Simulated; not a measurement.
Computed with DFT PBE, scalar-relativistic, plane waves, PAW. All cells share a 420 eV cutoff and Γ-centred k meshes spaced at most about 0.3 Å⁻¹ (about 0.25 or finer for metals, 2π included). No spin polarisation.

All energies are static (0 K, no zero-point motion).

Two relaxed structures of B3As4:

1.

```
CELL_PARAMETERS angstrom
-3.78854 3.78854 3.78854
3.78854 -3.78854 3.78854
3.78854 3.78854 -3.78854
ATOMIC_POSITIONS crystal
B 0.12500 0.87500 0.25000
B 0.25000 0.12500 0.87500
B 0.87500 0.25000 0.12500
B 0.75000 0.37500 0.62500
B 0.62500 0.75000 0.37500
B 0.37500 0.62500 0.75000
As 0.50000 0.00000 0.44091
As 0.05909 0.05909 0.05909
As 0.00000 0.44091 0.50000
As 0.50000 0.00000 0.94091
As 0.55909 0.55909 0.55909
As 0.00000 0.94091 0.50000
As 0.94091 0.50000 0.00000
As 0.44091 0.50000 0.00000
```

2.

```
CELL_PARAMETERS angstrom
-2.34635 2.34635 4.99537
2.34635 -2.34635 4.99537
2.34635 2.34635 -4.99537
ATOMIC_POSITIONS crystal
B 0.75000 0.25000 0.50000
B 0.25000 0.75000 0.50000
B 0.50000 0.50000 0.00000
As 0.12284 0.12284 0.49980
As 0.62304 0.62304 0.50019
As 0.37696 0.87716 0.00000
As 0.87716 0.37696 0.00000
```

Question: Which would you expect to be lower, and how large is the difference?

Answer: They are level within the accuracy (6 meV/atom apart, with cell 1 the lower in these runs). Cell 1 has space group I-43d (No. 220), 15.5 Å³/atom and no gap on its mesh; cell 2 has space group I-42m (No. 121), 15.7 Å³/atom and no gap. Counting As atoms around B (those within 1.25 times the shortest such distance or 1.15 times the sum of covalent radii, 1.27 where that leaves under three), cell 1 and cell 2 both have B 4. Even the lower one lies +0.23 eV/atom against the reference forms of the elements (uncorrected), so neither is stable at this level. Both come from invented guesses. The lowest form computed isn't among them: it has space group P-43m (No. 215), 15.5 Å³/atom and lies 14 meV/atom below the best shown.

The k mesh leaves some 4 meV/atom of noise in the energy of each metallic cell. In I-42m an odd number of electrons in the primitive cell allows no gap without spin; a larger cell or a magnetic state could open one. Cells relaxed within their symmetry can be saddle points. Some candidate types were left out of the draw beforehand, so a known form may be missing.
